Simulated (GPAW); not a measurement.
Crystal: CoO.

```
Co O
1.0
     2.82845    0.00000    0.00000
    -1.41423    2.44951    0.00000
     0.00000    0.00000    2.72172
Co O
1 1
Direct
  0.00000 0.00000 0.50000
  0.66667 0.33333 0.00000
```

The cell was built by a generator and needn't be a form met in nature.

| Property | Result |
| --- | --- |
| Program | GPAW 26.7.0 |
| Task | relaxation of cell and atoms |
| Functional | BLYP |
| Potentials or basis | PAW data sets generated in the run's folder for this functional |
| Cutoff | 800 eV |
| Basis | pw |
| k mesh | 8 × 8 × 7 |
| Occupations | fermi-dirac, width 0.05 eV |
| Spin | collinear spin, ferromagnetic start |
| Starting moments | [2.0, 0.0] μB |

At the start: pressure 8.9 GPa; volume 9.43 Å³/atom.

Q: Where does the relaxation end?

A: Over 8 steps the energy falls by 13.8 meV/atom and the volume is 9.92 Å³/atom (+5.2 %); space group P-6m2 (No. 187, to 0.05 Å); moment 3.00 μB per cell.

Step by step:
```csv
step,energy change (eV),largest force (eV/Å),pressure (GPa),volume (Å³)
1,0.0000,0.0000,8.91,18.86
2,-0.0106,0.0000,6.60,19.07
3,-0.0255,0.0000,0.35,19.73
4,-0.0264,0.0000,-0.05,19.78
5,-0.0267,0.0000,-0.56,19.85
6,-0.0273,0.0000,-0.69,19.89
7,-0.0277,0.0000,-0.37,19.87
8,-0.0277,0.0000,-0.07,19.83
```

Final structure:
```
CELL_PARAMETERS angstrom
2.89383 0.00000 0.00000
-1.44691 2.50613 0.00000
0.00000 0.00000 2.73479
ATOMIC_POSITIONS crystal
Co 0.00000 0.00000 0.50000
O 0.66667 0.33333 0.00000
```

Caveat: each step starts from the last one's moments, so a moment once lost doesn't come back; the real-space grid changes only in steps as the cell moves; a cell with one magnetic atom can't hold antiferromagnetic order, which such compounds often take.

Time and hardware: the BLYP cell relaxation behind this (2 atoms in its input) took 2.3 min of wall time on one thread of Arm Neoverse V2. The host was shared with other jobs.
